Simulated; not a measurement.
# V/MgO/Au: conductance against the thickness of the layer

Wanted: T(E), the conductance and its decay constant for V/MgO/Au. The lower electrode is V bcc(001), the upper one Au fcc(001); the barrier is MgO rock salt(001) (non-polar). In the first transport cell, after relaxation, the nearest pair of electrode and barrier is V–O at 2.01 Å, along the normal, at the lower face and Au–Mg at 3.04 Å, along the normal, at the upper one. All share a net of side 3.005 Å, which strains the lower electrode by +0.8 %, the upper one by +2.2 % and the barrier by +0.0 %, against typed lattice constants near PBE's. The first steps treat the bulk electrodes alone.

Calculated with an electronic-structure code; PBE DFT, plane waves, PAW files, in the first sound run; inputs show where later runs differ.

## 1. Set-up

It takes space group I4/mmm (No. 139, tetragonal). Conventional cell: a = 3.005 Å, b = 3.005 Å, c = 2.962 Å, α = 90.00°, β = 90.00°, γ = 90.00°. V has 8 V at 2.59 Å nearest.

## 2. Layer spacing of the electrode, electrode V bcc(001), k-mesh 12×12×11

The electrode is held to the junction's net and relaxed along the normal; its spacing is used for the ideal lead layers.

File input.yaml:

```yaml
crystal:
  lattice:
    - [3.005, 0.0, 0.0]
    - [0.0, 3.005, 0.0]
    - [0.0, 0.0, 2.9625]
  atoms:
    - { symbol: V, position: [0.0, 0.0, 0.0] }
    - { symbol: V, position: [0.5, 0.5, 0.5] }
kpoints:
  mp_grid: { grid: [12, 12, 11] }
scf:
  occupations: { method: fermi_dirac, width: 0.1 }
  max_iter: 150
hamiltonian:
  xc: pbe
relax:
  f_tol: 0.01
  max_steps: 40
  cell: { fix: [a, b, angles] }
```

Run with:

```sh
$ dft run input.yaml --threads 4 --pin off --max-ram 12288MiB --backend cpu --events-out ev --progress --plain --runs-dir out
```

Numbers of over 12 decimals in the logs are rounded to 6 here.

The program printed:

```text
Engine: dft, aarch64-unknown-linux-gnu
Pseudopotentials: kind: paw
Pseudopotential: V, paw, valence charge 13, recommended cutoff 420 eV (normal), V.paw
Functional definition: PBE
  parameter kappa = 0.804
  parameter beta = 0.066725
  exchange = pbe_x(kappa = kappa, mu = beta*pi^2/3)
  correlation = pbe_c(beta = beta)
Crystal: 2 atoms, lattice volume = 26.751 Å³
Basis set: ecut = 420 eV, 497 PW (Γ), exchange–correlation on 48×48×40 points (8 copies of the dense FFT grid, shifted against one another)
Bands: 17, of which v1, the nominal top of the filled ones, is band 13 counted from 1 (12 counted from 0)
Symmetry: 32 space group operations
Space group: I4/mmm (ITA 139), of the structure as read, at distance tolerance 3.0e-5 Å
k-points: 168 of 1584
Non-local potential: V, projectors of the file, l = 0: 3, l = 1: 2, l = 2: 3, l = 3: 1
PAW form: soft (Blöchl's): semilocal exchange-correlation on the pseudo side does not see the compensation charge
PAW one-centre angular grid: V, 590 points (default); XC on 64 Gauss nodes
Initial density: superposition of atomic densities (neutral atoms: chi_scale 0, normalization atom), corrected by the library's trained network
Initial wavefunctions: pseudopotential atomic-orbital guess
Functional: x = pbe(κ = 0.804, μ = 0.219515), c = pbe(β = 0.066725)
SCF iter   1: F=—  HF=-5824.877073 eV  |F-HF|=—  |Δ(HF+E_count)|=         —  Δρ=4.64e-3  dr2=1.64e-3  ethr=1.77e-3  ⟨swp⟩=3.7  Hψ=10453  notcnv=0
preconditioner: auto → none  [metal: Δε(μ)=0.010 eV  Ē_g=3.442 eV  σ=0.100 eV  W_gap=0.02  n_scr=6 (ndim 8)  ℏωp=22.7 eV  f_vac=0.000  D(μ)=3.44/eV (n_scr^D=56)  sad-step TF]
SCF iter   2: F=—  HF=-5824.877346 eV  |F-HF|=—  |Δ(HF+E_count)|=   2.73e-4  Δρ=2.69e-3  dr2=5.80e-4  ethr=6.31e-6  ⟨swp⟩=1.0  Hψ=4200  notcnv=0
SCF iter   3: F=—  HF=-5824.877460 eV  |F-HF|=—  |Δ(HF+E_count)|=   1.14e-4  Δρ=3.18e-4  dr2=1.82e-5  ethr=2.23e-6  ⟨swp⟩=1.0  Hψ=2856  notcnv=0
SCF iter   4: F=—  HF=-5824.877537 eV  |F-HF|=—  |Δ(HF+E_count)|=   7.69e-5  Δρ=1.12e-4  dr2=2.35e-6  ethr=6.99e-8  ⟨swp⟩=2.2  Hψ=4861  notcnv=0
SCF iter   5: F=—  HF=-5824.877537 eV  |F-HF|=—  |Δ(HF+E_count)|=   2.47e-7  Δρ=3.91e-5  dr2=2.82e-7  ethr=9.04e-9  ⟨swp⟩=2.0  Hψ=3586  notcnv=0
SCF iter   6: F=-5824.877537 eV  HF=-5824.877537 eV  |F-HF|=7.06e-9  |Δ(HF+E_count)|=   5.56e-8  Δρ=6.77e-6  dr2=8.47e-9  ethr=3.85e-10  ⟨swp⟩=3.4  Hψ=8107  notcnv=0
SCF 1 converged in 6 iterations: F = -5824.877537 eV  dr2 = 8.47e-9
  greatest PAW one-centre occupation: 1.000 electrons in one spin orbital (limit 2), on the V atom at site 1 (counted from 0), in its partial waves of l = 0
relax step   1: F+E_penalty+E_count = -5824.87753656 eV  Δ(F+E_penalty+E_count) = +0.000e0 eV  max|allowed force component| = 1.755e-29 eV/Å  Δτ_max = 0.0000 Å  P = +1.444 GPa  Ω = 26.751 Å³  fix = [a, b, alpha, beta, gamma]  reactions: a +0.820, b +0.820 GPa  (6 SCF iters, dr2 threshold 1.00e-7 eV, accepted)
Crystal: 2 atoms, lattice volume = 27.025 Å³
Basis set: ecut = 420 eV, 515 PW (Γ), exchange–correlation on 48×48×40 points (8 copies of the dense FFT grid, shifted against one another)
Initial density: handed on by an earlier stage of this run
Initial wavefunctions: those handed on with the density
iter 1 solved again at ethr=6.48e-7 eV; its pass at ethr=3.10e-3 eV (dr2=1.68e-4 eV) is discarded
SCF iter   1: F=—  HF=-5824.879515 eV  |F-HF|=—  |Δ(HF+E_count)|=         —  Δρ=1.23e-3  dr2=1.76e-4  ethr=6.48e-7  ⟨swp⟩=1.9  Hψ=17913  notcnv=0
preconditioner: auto → none  [metal: Δε(μ)=0.028 eV  Ē_g=3.406 eV  σ=0.100 eV  W_gap=0.07  n_scr=6 (ndim 8)  ℏωp=22.6 eV  f_vac=0.000  D(μ)=3.47/eV (n_scr^D=56)]
SCF iter   2: F=—  HF=-5824.879597 eV  |F-HF|=—  |Δ(HF+E_count)|=   8.25e-5  Δρ=5.73e-4  dr2=2.25e-5  ethr=6.48e-7  ⟨swp⟩=2.1  Hψ=3852  notcnv=0
SCF iter   3: F=—  HF=-5824.879605 eV  |F-HF|=—  |Δ(HF+E_count)|=   8.10e-6  Δρ=1.70e-4  dr2=2.69e-6  ethr=8.67e-8  ⟨swp⟩=2.2  Hψ=3787  notcnv=0
iter 4 did not close the SCF: its close was put off for the readings that it lacked (scf_convergence_deferred on its scf_iter line)
SCF iter   4: F=-5824.879606 eV  HF=-5824.879606 eV  |F-HF|=2.26e-8  |Δ(HF+E_count)|=   7.01e-7  Δρ=1.63e-5  dr2=5.40e-8  ethr=1.03e-8  ⟨swp⟩=2.2  Hψ=4961  notcnv=0
iter 5 did not close the SCF: its close was put off for the readings that it lacked (scf_convergence_deferred on its scf_iter line)
SCF iter   5: F=-5824.879606 eV  HF=-5824.879606 eV  |F-HF|=1.55e-11  |Δ(HF+E_count)|=   9.46e-9  Δρ=3.77e-7  dr2=1.45e-11  ethr=2.08e-10  ⟨swp⟩=2.0  Hψ=3595  notcnv=0
SCF iter   6: F=-5824.879606 eV  HF=-5824.879606 eV  |F-HF|=0.00e0  |Δ(HF+E_count)|=  7.28e-12  Δρ=4.74e-8  dr2=2.47e-13  ethr=1.00e-12  ⟨swp⟩=1.0  Hψ=6395  notcnv=0
SCF 2 converged in 6 iterations: F = -5824.879606 eV  dr2 = 2.47e-13
relax step   2: F+E_penalty+E_count = -5824.87960597 eV  Δ(F+E_penalty+E_count) = -2.069e-3 eV  max|allowed force component| = 8.875e-30 eV/Å  Δτ_max = 0.0000 Å  P = -0.427 GPa  Ω = 27.025 Å³  energy of the carried Pulay correction = -1.560e-4 eV  fix = [a, b, alpha, beta, gamma]  reactions: a -0.609, b -0.609 GPa  (6 SCF iters, dr2 threshold 2.00e-7 eV, accepted)
Crystal: 2 atoms, lattice volume = 27.019 Å³
Basis set: ecut = 420 eV, 513 PW (Γ), exchange–correlation on 48×48×40 points (8 copies of the dense FFT grid, shifted against one another)
iter 1 solved again at ethr=3.35e-10 eV; its pass at ethr=3.10e-3 eV (dr2=8.71e-8 eV) is discarded
SCF iter   1: F=—  HF=-5824.879520 eV  |F-HF|=—  |Δ(HF+E_count)|=         —  Δρ=2.79e-5  dr2=9.57e-8  ethr=3.35e-10  ⟨swp⟩=2.1  Hψ=16758  notcnv=0
preconditioner: auto → none  [metal: Δε(μ)=0.028 eV  Ē_g=3.410 eV  σ=0.100 eV  W_gap=0.07  n_scr=6 (ndim 8)  ℏωp=22.6 eV  f_vac=0.000  D(μ)=3.46/eV (n_scr^D=56)]
SCF iter   2: F=—  HF=-5824.879611 eV  |F-HF|=—  |Δ(HF+E_count)|=   9.05e-5  Δρ=1.29e-5  dr2=1.13e-8  ethr=3.35e-10  ⟨swp⟩=2.3  Hψ=4216  notcnv=0
iter 3 did not close the SCF: its close was put off for the readings that it lacked (scf_convergence_deferred on its scf_iter line)
SCF iter   3: F=-5824.879611 eV  HF=-5824.879611 eV  |F-HF|=2.33e-10  |Δ(HF+E_count)|=   3.87e-9  Δρ=4.30e-6  dr2=1.45e-9  ethr=4.33e-11  ⟨swp⟩=2.3  Hψ=4024  notcnv=0
iter 4 did not close the SCF: its close was put off for the readings that it lacked (scf_convergence_deferred on its scf_iter line)
SCF iter   4: F=-5824.879611 eV  HF=-5824.879611 eV  |F-HF|=9.09e-12  |Δ(HF+E_count)|=  6.13e-10  Δρ=3.77e-7  dr2=2.78e-11  ethr=5.57e-12  ⟨swp⟩=2.3  Hψ=4533  notcnv=0
iter 5 did not close the SCF: its close was put off for the readings that it lacked (scf_convergence_deferred on its scf_iter line)
SCF iter   5: F=-5824.879611 eV  HF=-5824.879611 eV  |F-HF|=1.82e-12  |Δ(HF+E_count)|=  3.64e-12  Δρ=3.13e-8  dr2=1.95e-13  ethr=1.00e-12  ⟨swp⟩=1.0  Hψ=2856  notcnv=0
SCF iter   6: F=-5824.879611 eV  HF=-5824.879611 eV  |F-HF|=9.09e-13  |Δ(HF+E_count)|=  1.82e-12  Δρ=6.21e-9  dr2=4.70e-15  ethr=1.00e-12  ⟨swp⟩=1.0  Hψ=6384  notcnv=0
SCF 3 converged in 6 iterations: F = -5824.879611 eV  dr2 = 4.70e-15
relax step   3: F+E_penalty+E_count = -5824.87961075 eV  Δ(F+E_penalty+E_count) = -4.787e-6 eV  max|allowed force component| = 2.155e-29 eV/Å  Δτ_max = 0.0000 Å  P = -0.386 GPa  Ω = 27.019 Å³  energy of the carried Pulay correction = -1.525e-4 eV  fix = [a, b, alpha, beta, gamma]  reactions: a -0.578, b -0.578 GPa  (6 SCF iters, dr2 threshold 9.85e-9 eV, accepted)
Initial wavefunctions: pseudopotential atomic-orbital guess (no wavefunctions were taken with the density)
iter 1 solved again at ethr=3.71e-10 eV; its pass at ethr=3.10e-3 eV (dr2=9.64e-8 eV) is discarded
SCF iter   1: F=—  HF=-5824.879675 eV  |F-HF|=—  |Δ(HF+E_count)|=         —  Δρ=7.91e-5  dr2=4.75e-8  ethr=3.71e-10  ⟨swp⟩=3.0  Hψ=19098  notcnv=0
preconditioner: auto → none  [metal: Δε(μ)=0.028 eV  Ē_g=3.409 eV  σ=0.100 eV  W_gap=0.07  n_scr=6 (ndim 8)  ℏωp=22.6 eV  f_vac=0.000  D(μ)=3.46/eV (n_scr^D=56)]
SCF iter   2: F=—  HF=-5824.879768 eV  |F-HF|=—  |Δ(HF+E_count)|=   9.25e-5  Δρ=3.96e-5  dr2=1.34e-8  ethr=1.83e-10  ⟨swp⟩=2.9  Hψ=5161  notcnv=0
SCF iter   3: F=—  HF=-5824.879769 eV  |F-HF|=—  |Δ(HF+E_count)|=   6.87e-7  Δρ=4.66e-6  dr2=2.67e-9  ethr=5.15e-11  ⟨swp⟩=2.0  Hψ=3620  notcnv=0
SCF iter   4: F=—  HF=-5824.879769 eV  |F-HF|=—  |Δ(HF+E_count)|=   3.56e-9  Δρ=5.81e-7  dr2=2.29e-11  ethr=1.03e-11  ⟨swp⟩=3.0  Hψ=5362  notcnv=0
iter 5 did not close the SCF: its close was put off for the readings that it lacked (scf_convergence_deferred on its scf_iter line)
SCF iter   5: F=-5824.879769 eV  HF=-5824.879769 eV  |F-HF|=0.00e0  |Δ(HF+E_count)|=  9.09e-11  Δρ=6.48e-8  dr2=4.80e-13  ethr=1.00e-12  ⟨swp⟩=1.0  Hψ=2856  notcnv=0
iter 6 did not close the SCF: its close was put off for the readings that it lacked (scf_convergence_deferred on its scf_iter line)
SCF iter   6: F=-5824.879769 eV  HF=-5824.879769 eV  |F-HF|=1.82e-12  |Δ(HF+E_count)|=  9.09e-13  Δρ=1.57e-8  dr2=3.32e-14  ethr=1.00e-12  ⟨swp⟩=1.0  Hψ=2856  notcnv=0
iter 7 did not close the SCF: its close was put off for the readings that it lacked (scf_convergence_deferred on its scf_iter line)
SCF iter   7: F=-5824.879769 eV  HF=-5824.879769 eV  |F-HF|=9.09e-13  |Δ(HF+E_count)|=    0.00e0  Δρ=4.95e-9  dr2=2.63e-15  ethr=1.00e-12  ⟨swp⟩=1.0  Hψ=2856  notcnv=0
iter 8 did not close the SCF: its close was put off for the readings that it lacked (scf_convergence_deferred on its scf_iter line)
SCF iter   8: F=-5824.879769 eV  HF=-5824.879769 eV  |F-HF|=9.09e-13  |Δ(HF+E_count)|=    0.00e0  Δρ=1.58e-10  dr2=5.45e-18  ethr=1.00e-12  ⟨swp⟩=1.0  Hψ=2856  notcnv=0
SCF iter   9: F=-5824.879769 eV  HF=-5824.879769 eV  |F-HF|=1.82e-12  |Δ(HF+E_count)|=  9.09e-13  Δρ=1.74e-11  dr2=5.47e-20  ethr=1.00e-12  ⟨swp⟩=1.0  Hψ=6384  notcnv=0
SCF 4 converged in 9 iterations: F = -5824.879769 eV  dr2 = 5.47e-20
relax step   4: F+E_penalty+E_count = -5824.87976862 eV  Δ(F+E_penalty+E_count) = -1.579e-4 eV  max|allowed force component| = 2.786e-29 eV/Å  Δτ_max = 0.0000 Å  P = -0.384 GPa  Ω = 27.019 Å³  fix = [a, b, alpha, beta, gamma]  reactions: a -0.578, b -0.578 GPa  stress off target by 4.19e-3 GPa on what of the cell is left free  SCF on the basis re-selected at this cell (its energy is not comparable with the rows above)  (9 SCF iters)
basis re-selected at this cell: Δ(F+E_penalty+E_count) = -1.579e-4 eV, ΔP = +0.002 GPa vs the last step (what re-selecting the basis moved, of the pressure what is left beyond the Pulay correction that the steps carried, after the strain that the cell walked since its last selection, with what the two solves' SCF thresholds leave and, on support functions, any second-order correction that the steps lacked; it is no m [...]
SCF converged after 9 iterations
Free energy (F): -5824.879769 eV
Harris-Foulkes:  -5824.879769 eV  (|F-HF|=1.82e-12)
Internal energy: -5824.766388 eV  (E = F + TS)
E sigma→0 (E₀):  -5824.823078 eV
Entropy (-TS):   -0.113381 eV (-56.690 meV/atom)
Fermi energy:    16.497271 eV
--- Per-component energies (eV) ---
  E_band       = -290.141735
  E_kinetic    = 672.785343
  E_local      = -1791.711202  (includes V_loc(G=0)·N_el)
  E_nonlocal   = -91.199611
  E_hartree    = 823.155136
  E_xc         = -260.995012
  E_vxc        = -330.885553  (∫ρ·V_xc dr)
  E_paw        = -2225.409809  (= ΣΔE_a)
  E_vpaw       = -395.441498  (= ΣTr[D̂ρ^β])
  E_aug_tail   = 0.000514  (compensation charges beyond the density's cutoff)
  E_ewald      = -2951.391748
  E_smearing   = -0.113381  (= −TS)
  E_closure    = 0.000000  (closes the sum)
  Σ components = -5824.879769   (vs F -5824.879769, Δ=0.00e0)
--- Forces (eV/Å), atoms counted from 1 ---
  atom   1  V      0.00000000    -0.00000000     0.00000000
  atom   2  V     -0.00000000    -0.00000000    -0.00000000
  max |Σ_I F_I| component: 2.95e-29 eV/Å
--- Stress (GPa, compression-positive) ---
       -0.578092       0.000000       0.000000
        0.000000      -0.578092      -0.000000
        0.000000      -0.000000       0.004188
  P = ⅓ Tr σ = -0.3840 GPa (-3.840 kbar)
--- Relaxed structure (3 steps of the walk, 3 accepted, 1 SCFs on fresh bases) ---
  F+E_penalty+E_count = -5824.87976862 eV   max|allowed force component| = 2.786e-29 eV/Å   (the final SCF, on the basis selected at the relaxed cell)
  cell:  # Å, volume = 27.0187 Å³
    - [3.005, 0, 0]
    - [0, 3.005, 0]
    - [0, 0, 2.992094]
  atoms:
    - { symbol: V, position: [0.0, 0.0, 0.0] }
    - { symbol: V, position: [0.5, 0.5, 0.5] }
```

The job ended after 3.8 s (4 threads of Arm Neoverse V2, shared host; peak memory 0.37 GiB).

This run has no spin polarisation, although V can carry a moment.

Step by step:

```
step  energy less that of the first step (eV)  largest force component (eV/Å)  pressure (GPa)  volume (Å³)
   1                                   0.0000                          0.0000            1.44        26.75
   2                                  -0.0021                          0.0000           -0.43        27.02
   3                                  -0.0021                          0.0000           -0.39        27.02
  4*                                  -0.0022                          0.0000           -0.38        27.02
```

Relaxation steps marked * repeat the geometry before them on a plane-wave basis chosen anew for their cell, so energy and pressure can jump there.

The run keeps the 32 symmetry operations that it works with, so distortions that break them were not tested.

```
conventional cell, symmetrised  before  after  change
                         a (Å)   3.005  3.005  +0.0 %
                         b (Å)   3.005  3.005  +0.0 %
                         c (Å)   2.962  2.992  +1.0 %
              volume (Å³/atom)   13.38  13.51  +1.0 %
```

Final coordinates:

```xyz
2
Lattice="3.0050 0.0000 0.0000 0.0000 3.0050 0.0000 0.0000 0.0000 2.9921" Properties=species:S:1:pos:R:3 pbc="T T T"
V     0.0000    0.0000    0.0000
V     1.5025    1.5025    1.4960
```

This step gave:

| Quantity | Value |
| --- | --- |
| free energy | -5824.8798 eV |
| Fermi energy | 16.50 eV |
| pressure | -0.3840 GPa |

[end of part 1 of 7]

[Logs are printed without paths, hosts, clocks, repeated set-up lines and the standing remarks that a program may print on its own settings, such as how far it seeks lower states.]

[Hosts, paths, dates, database ids (printed as entryN), source tags and the programs' standing remarks are cut or masked in the printed files.]
